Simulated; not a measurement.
Input

```yaml
crystal:
  lattice:
    - [14.0, 0.0, 0.0]
    - [0.0, 14.4, 0.0]
    - [0.0, 0.0, 14.8]
  atoms:
    - { symbol: Nb, position: [0.5, 0.5, 0.5], spin: 7.0 }
  symmetry: { detect: false, time_reversal: true }
hamiltonian:
  xc: revpbe
  pseudopotentials:
    kind: paw
    paw:
      Nb: "pseudopotentials/Nb.paw"
basis:
  ecutwfc: 420
  fft_grid_basis: typed
kpoints:
  mp_grid: { grid: [1, 1, 1], shift: [0, 0, 0] }
magnetization:
  spin_polarized: true
scf:
  occupations: { method: fermi_dirac, width: 0.01 }
```

Terminal output

```
Warning: where an SCF of this run starts from atoms to list the orders of its open shells, Nb (site 0, from 0) starts with 4.00 μB on its 4d shell and 1.00 μB on its 5s shell, in the place of the 7.00 μB that the deck gives it: its open shells can hold no more by Hund's first rule. To start from spheres of the given moment, type scf.initial_density.shell_occupations: []
Engine: dft, aarch64-unknown-linux-gnu
Pseudopotentials: kind: paw
Pseudopotential: Nb, paw, valence charge 13, recommended cutoff 420 eV (normal) 
Functional definition: revPBE
  parameter kappa = 1.245
  parameter beta = 0.06672455060314922
  exchange = pbe_x(kappa = kappa, mu = beta*pi^2/3)
  correlation = pbe_c(beta = beta)
Crystal: 1 atoms, lattice volume = 2983.680 Å³
Basis set: ecut = 420 eV, 58327 PW (Γ)
Bands: 14, of which v1, the nominal top of the filled ones, is band 7 counted from 1 (6 counted from 0)
Symmetry: 1 space group operations
k-points: 1
Non-local potential: Nb, projectors of the file, l = 0: 3, l = 1: 2, l = 2: 2, l = 3: 1
PAW form: soft (Blöchl's): semilocal exchange-correlation on the pseudo side does not see the compensation charge
PAW frozen core: Nb, regenerated for the run's functional, and the local potential with it (the file was generated under x = pbe(κ = 0.804, μ = 0.2195149727645171), c = pbe(β = 0.06672455060314922))
PAW one-centre angular grid: Nb, 590 points (default); XC on 64 Gauss nodes
Initial density: superposition of atomic densities (neutral atoms: chi_scale 0, normalization atom)
Starting moments: Σ|m| = 7 μB on 1 of 1 site
Initial wavefunctions: pseudopotential atomic-orbital guess
Functional: x = revpbe(κ = 1.245, μ = 0.2195149727645171), c = pbe(β = 0.06672455060314922)
iter 1 solved again at ethr=3.76e-4 eV; its pass at ethr=3.10e-3 eV (dr2=4.89e-2 eV) is discarded
SCF iter   1: F=—  HF=-4550.650452 eV  |F-HF|=—  |Δ(HF+E_count)|=         —  Δρ=6.72e-4 (↑6.72e-4 ↓4.30e-4)  dr2=5.29e-2  dr2_m=5.40e-3  M=5.000 μB ∫|m|=5.001 μB  β_m=0.30  ethr=3.76e-4  ⟨swp⟩=1.0  Hψ=227  notcnv=0
Mixer restart at iter 1: flushing history
spin=Collinear: Resta preconditioning applied to the charge; magnetization (m = ρ↑ − ρ↓) channel mixes plain (no charge-response kernel on spin).
SCF iter   2: F=—  HF=-4550.650031 eV  |F-HF|=—  |Δ(HF+E_count)|=   4.21e-4  Δρ=4.39e-4 (↑4.39e-4 ↓2.66e-4)  dr2=1.08e-2  dr2_m=3.00e-3  M=5.000 μB ∫|m|=5.001 μB  β_m=0.42  ethr=3.76e-4  ⟨swp⟩=3.0  Hψ=58  notcnv=0
SCF iter   3: F=—  HF=-4550.764755 eV  |F-HF|=—  |Δ(HF+E_count)|=         —  Δρ=2.80e-3 (↑2.80e-3 ↓1.21e-4)  dr2=7.58e-2  dr2_m=5.42e-2  M=5.000 μB ∫|m|=5.001 μB  β_m=1.00  ethr=8.29e-5  ⟨swp⟩=3.0  Hψ=61  notcnv=0  κ⁻¹=1.0e0(r=1)
SCF iter   4: F=—  HF=-4550.720561 eV  |F-HF|=—  |Δ(HF+E_count)|=   4.42e-2  Δρ=1.55e-4 (↑1.55e-4 ↓1.18e-4)  dr2=3.66e-4  dr2_m=3.93e-4  M=5.000 μB ∫|m|=5.001 μB  β_m=0.42  ethr=3.85e-4  ⟨swp⟩=2.5  Hψ=62  notcnv=0
...
Starting moments: Σ|m| = 7 μB on 1 of 1 site; this step starts from the density that it was given
Initial wavefunctions: those handed on with the density
iter 1 solved again at ethr=4.05e-6 eV; its pass at ethr=3.10e-3 eV (dr2=5.26e-4 eV) is discarded
SCF iter   1: F=—  HF=-4550.733932 eV  |F-HF|=—  |Δ(HF+E_count)|=         —  Δρ=9.61e-5 (↑9.61e-5 ↓5.18e-5)  dr2=4.47e-4  dr2_m=6.04e-5  M=5.000 μB ∫|m|=5.002 μB  β_m=0.65  ethr=4.05e-6  ⟨swp⟩=3.0  Hψ=185  notcnv=0
spin=Collinear: Resta preconditioning applied to the charge; magnetization (m = ρ↑ − ρ↓) channel mixes plain (no charge-response kernel on spin).
SCF iter   2: F=—  HF=-4550.734011 eV  |F-HF|=—  |Δ(HF+E_count)|=   7.90e-5  Δρ=6.22e-5 (↑6.22e-5 ↓1.76e-5)  dr2=1.11e-4  dr2_m=3.09e-5  M=5.000 μB ∫|m|=5.002 μB  β_m=0.45  ethr=3.44e-6  ⟨swp⟩=4.0  Hψ=68  notcnv=0
SCF iter   3: F=—  HF=-4550.734053 eV  |F-HF|=—  |Δ(HF+E_count)|=   4.19e-5  Δρ=4.91e-5 (↑4.91e-5 ↓1.25e-5)  dr2=3.75e-5  dr2_m=2.13e-5  M=5.000 μB ∫|m|=5.002 μB  β_m=0.71  ethr=8.51e-7  ⟨swp⟩=4.0  Hψ=63  notcnv=0
SCF iter   4: F=—  HF=-4550.734124 eV  |F-HF|=—  |Δ(HF+E_count)|=   7.12e-5  Δρ=2.76e-5 (↑2.76e-5 ↓4.87e-6)  dr2=1.17e-5  dr2_m=6.66e-6  M=5.000 μB ∫|m|=5.002 μB  β_m=0.82  ethr=2.89e-7  ⟨swp⟩=3.0  Hψ=63  notcnv=0
SCF iter   5: F=—  HF=-4550.734158 eV  |F-HF|=—  |Δ(HF+E_count)|=   3.36e-5  Δρ=7.29e-6 (↑7.29e-6 ↓1.36e-6)  dr2=9.14e-7  dr2_m=4.45e-7  M=5.000 μB ∫|m|=5.002 μB  β_m=0.93  ethr=9.03e-8  ⟨swp⟩=3.0  Hψ=56  notcnv=0
SCF iter   6: F=—  HF=-4550.734160 eV  |F-HF|=—  |Δ(HF+E_count)|=   1.97e-6  Δρ=2.98e-6 (↑2.98e-6 ↓3.18e-7)  dr2=2.15e-7  dr2_m=5.89e-8  M=5.000 μB ∫|m|=5.002 μB  β_m=0.85  ethr=7.03e-9  ⟨swp⟩=2.5  Hψ=62  notcnv=0
SCF iter   7: F=—  HF=-4550.734160 eV  |F-HF|=—  |Δ(HF+E_count)|=   1.65e-7  Δρ=5.93e-7 (↑5.93e-7 ↓1.13e-7)  dr2=1.36e-8  dr2_m=2.42e-9  M=5.000 μB ∫|m|=5.002 μB  β_m=0.84  ethr=1.66e-9  ⟨swp⟩=2.0  Hψ=51  notcnv=0
SCF iter   8: F=—  HF=-4550.734160 eV  |F-HF|=—  |Δ(HF+E_count)|=   9.00e-9  Δρ=1.42e-6 (↑1.42e-6 ↓3.78e-8)  dr2=3.90e-8  dr2_m=1.37e-8  M=5.000 μB ∫|m|=5.002 μB  β_m=0.90  ethr=1.05e-10  ⟨swp⟩=4.5  Hψ=122  notcnv=0
SCF iter   9: F=-4550.734160 eV  HF=-4550.734160 eV  |F-HF|=1.02e-9  |Δ(HF+E_count)|=   1.40e-9  Δρ=2.40e-7 (↑2.40e-7 ↓2.08e-8)  dr2=7.11e-10  dr2_m=4.25e-10  M=5.000 μB ∫|m|=5.002 μB  ethr=1.05e-10  ⟨swp⟩=6.0  Hψ=109  notcnv=0
SCF 2 converged in 9 iterations: F = -4550.734160 eV  dr2 = 7.11e-10
iteration 9: the least curvature of the free energy that was read at this close is 0.002 (0.162 in the run's own bands): near zero (its residual is 0.003), and the free energy falls along no way that was tried (none was if the reading's last walks met no value under 0.05)
The result is that of the SCF that stage 1 started: 0.012 eV lower in free energy than the state whose close was followed first; 16 iterations were spent on what was left
SCF converged after 9 iterations
Magnetization: 5.0000 μB (9.0000 up, 4.0000 down)
Absolute magnetization: 5.0024 μB (∫|ρ↑−ρ↓|, with the PAW one-centre terms)
Spin contamination: 0.0010 ħ² per cell (⟨S²⟩ above its minimum at these occupations)
Per-site moments (μB) at R_I (Å): [(4.999758833369684, 5.775)]
Free energy (F): -4550.734160 eV
Harris-Foulkes:  -4550.734160 eV  (|F-HF|=1.02e-9)
Internal energy: -4550.733957 eV  (E = F + TS)
E sigma→0 (E₀):  -4550.734058 eV
Entropy (-TS):   -0.000203 eV (-0.203 meV/atom)
Fermi energy:    -3.272621 eV
--- Per-component energies (eV) ---
  E_band       = -335.330644
  E_kinetic    = 392.526667
  E_local      = -2618.792444  (includes V_loc(G=0)·N_el)
  E_nonlocal   = 127.022965
  E_hartree    = 1040.218710
  E_xc         = -171.396919
  E_vxc        = -206.682421  (∫ρ·V_xc dr)
  E_paw        = -3080.631732  (= ΣΔE_a)
  E_vpaw       = -109.842935  (= ΣTr[D̂ρ^β])
  E_aug_tail   = 0.000008  (compensation charges beyond the density's cutoff)
  E_ewald      = -239.619320
  E_core_change = -0.061892  (= ΣΔE_core)
  E_smearing   = -0.000203  (= −TS)
  E_closure    = -0.000000  (closes the sum)
  Σ components = -4550.734160   (vs F -4550.734160, Δ=0.00e0)
--- Band table (eV) ---
  k-point 0 ↑: bands = ["-58.4556", "-34.9449", "-34.6145", "-34.6144", "-4.2478", "-3.7732", "-3.7732", "-3.3463", "-3.3463", "-3.2059", "-1.1975", "-1.1353", "-1.1315", "-0.2055"]
  k-point 0 ↓: bands = ["-56.5806", "-33.1539", "-32.2400", "-32.2400", "-1.8870", "-1.3564", "-0.7994", "-0.7994", "-0.5015", "-0.5009", "0.2216", "0.6172", "0.6916", "0.7465"]
```

Command:

```sh
dft run input.yaml --threads 4 --pin off --max-ram 8192MiB --backend cpu --events-out ev --progress --plain --runs-dir out
```

On 4 threads of Arm Neoverse V2 (shared host) this took about 46 s of wall time and 170 s of CPU time, with 1.6 GiB at the peak.
